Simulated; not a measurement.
From formation energies to a reaction energy: AlIn5As6

All numbers below come from DFT PBE, scalar-relativistic, plane waves, PAW. All cells share a 420 eV cutoff and Γ-centred k meshes spaced at most about 0.3 Å⁻¹ (about 0.25 or finer for metals, 2π included). No spin polarisation.

The zero of energy is the elements' standard structures at the same level; no fitted shifts are applied.

All energies are static (0 K, no zero-point motion). The k mesh leaves some 4 meV/atom of noise in the energy of each metallic cell. The reference form of As is held partly by dispersion forces, which this level lacks.

A trial structure of AlIn5As6 (reached from: Al and In ordered on wurtzite sites; relaxed: space group P3m1 (No. 156), a = 4.309 Å, c = 21.279 Å) has a formation energy of -0.260 eV/atom. At its composition the lowest mixture among the elements and 3 reference phases computed alike (others may be missing) consists of these:

```csv
phase,source,ΔE_f (eV/atom)
AlAs (F-43m),COD,-0.487
InAs (F-43m),Materials Project,-0.244
```

Question: Write the balanced decomposition and find its energy per atom, per formula unit and per mole of formula units.

Answer: Balancing Al, In and As gives AlIn5As6 → AlAs + 5 InAs. The left side holds 12 atoms, and the products take 2/12 (AlAs) and 10/12 (InAs) of them. The mixture therefore lies at 2/12 × (-0.487) + 10/12 × (-0.244) = -0.285 eV/atom. The reaction energy is -0.285 − (-0.260) = -0.025 eV/atom. Times 12 atoms that is -0.300 eV per AlIn5As6, and times 96.485 it is -29 kJ per mole of AlIn5As6. Decomposition is downhill, so the trial structure is unstable against this mixture. A margin this small is within the errors of the functional.
